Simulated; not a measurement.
System: PbSe2 (parent space group No. 140, strained and rattled), 6 atoms in the cell.

All numbers below come from HSE06, plane waves, all-electron PAW datasets generated for the crystal, point nucleus in a development build.

Cutoff 430 eV; exchange singularity: regularized; k-mesh 3×2×2 Γ-centred; Fermi–Dirac smearing of 0.15 eV; no spin polarisation; no spin–orbit coupling.

```
Pb Se
1.0
     3.23452    3.23025   -3.89458
    -3.18811    3.26395    3.96107
     3.13060   -3.18384    3.84685
Pb Se
2 4
Direct
  0.44752 0.33148 0.12837
  0.43143 0.82177 0.63560
  0.16715 0.69119 0.97738
  0.67203 0.45142 0.73182
  0.93120 0.93590 0.52375
  0.93620 0.19944 0.24449
```

(1) What pressure does the calculation give?

(2) Which atom feels the largest force? Give all forces.

Answers

(1) The pressure is 1.62 GPa, so at these settings the cell is compressed and would expand.

(2) Se3, 1.438 eV/Å.

| atom | Fx (eV/Å) | Fy (eV/Å) | Fz (eV/Å) |
| --- | --- | --- | --- |
| Pb1 | -0.015 | -0.183 | 0.030 |
| Pb2 | -0.086 | 0.060 | -0.062 |
| Se3 | 1.207 | 0.771 | 0.122 |
| Se4 | -0.643 | -0.931 | 0.020 |
| Se5 | -0.871 | 0.879 | -0.169 |
| Se6 | 0.408 | -0.596 | 0.059 |

The stress includes the program's correction for the finite plane-wave basis.

The k-mesh is coarse, so these values belong to this mesh and can lie far from the converged ones. Spin–orbit coupling is left out, which matters for 6p elements such as Tl, Pb and Bi.
